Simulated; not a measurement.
A crystal relaxed with r2SCAN has space group Cm (No. 8) and a = 11.168 Å, b = 3.054 Å, c = 6.455 Å, β = 106.0°.

```csv
atom,site,x,y,z
Ga,2a,0.3475,0.0000,0.6508
Ga,2a,0.1531,0.5000,0.3256
Ga,2a,0.3784,0.5000,0.1761
Sc,2a,0.1324,0.0000,0.8287
Xx,2a,0.0144,0.5000,0.7875
Xx,2a,0.4768,0.0000,0.2175
Xx,2a,0.3436,0.5000,0.4583
Xx,2a,0.1652,0.0000,0.5304
Xx,2a,0.1933,0.0000,0.1529
Xx,2a,0.2952,0.5000,0.8723
```

With r2SCAN the valence top lies at k = (0.354, 0.354, -0.365) and the conduction bottom at Γ, 3.57 eV higher; the smallest vertical gap, at Γ, is 3.58 eV. Least and direct gap differ so little that the kind isn't settled. With PBE the valence top lies at Γ–M₂ (0.70 of the way from Γ) and the conduction bottom at Γ, 2.92 eV higher; the smallest vertical gap, at Γ, is 2.93 eV. Least and direct gap differ so little that the kind isn't settled. Meshes: r2SCAN 8×8×4, PBE 8×8×4. r2SCAN's ε∞ is 4.0, 4.2 and 4.1 along x, y and z.

Task: Which element is Xx?
A. Se
B. S
C. Te
D. O

Result: D. Xx is O: a 10-atom cell of ScGa₃O₆ built on β-Ga2O3 (relaxed group Cm). Ga has 6 O at 1.83–2.28 Å; Ga has 6 O at 1.90–2.06 Å; Ga has 4 O at 1.86–1.96 Å; Sc has 6 O at 1.99–2.33 Å; O has 1 Ga at 1.83 Å and 2 Sc at 1.99 Å; O has 3 Ga at 1.86–1.90 Å; O has 4 Ga at 1.96–2.06 Å; O has 3 Ga at 1.97–2.00 Å and 1 Sc at 2.06 Å (further sites aren't listed).

Values at 0 K without nuclear motion; spin polarisation is off, and the phase may be a hypothetical one.

Where an edge lies off the special points, it is a point of the mesh or the k point where a search put PBE's edge or least direct gap, reused for the other functionals, whose own edges may lie a little apart; PBE's own value is read along its path and can be a few hundredths of an eV high.

Coordinates of k points refer to the reciprocal vectors of the primitive cell of the runs.

For a response run the program warns that the ground state's bands aren't all converged, so ε∞ carries an extra error.

Time and hardware: 5 timed runs behind this (inputs of 10 atoms) needed 23 s to 7.3 min of wall time each (median 3.4 min), on 2 threads of AMD EPYC 7R13 (Zen 3), plus one NVIDIA H100 GPU for one of the runs. Among them: PBE band structure, 23 s on 2 threads; r2SCAN single point, 34 s on 2 threads; r2SCAN relaxation, 4 min on 2 threads; PBE relaxation, 7.3 min on 2 threads. Launch command of the longest: `dft run input.yaml --threads 2 --pin off --max-ram 29491MiB --backend cpu --events-out ev --progress --plain --runs-dir out`. This isn't a like-for-like benchmark. The hosts were shared, so the times are rough. The program was a development build.
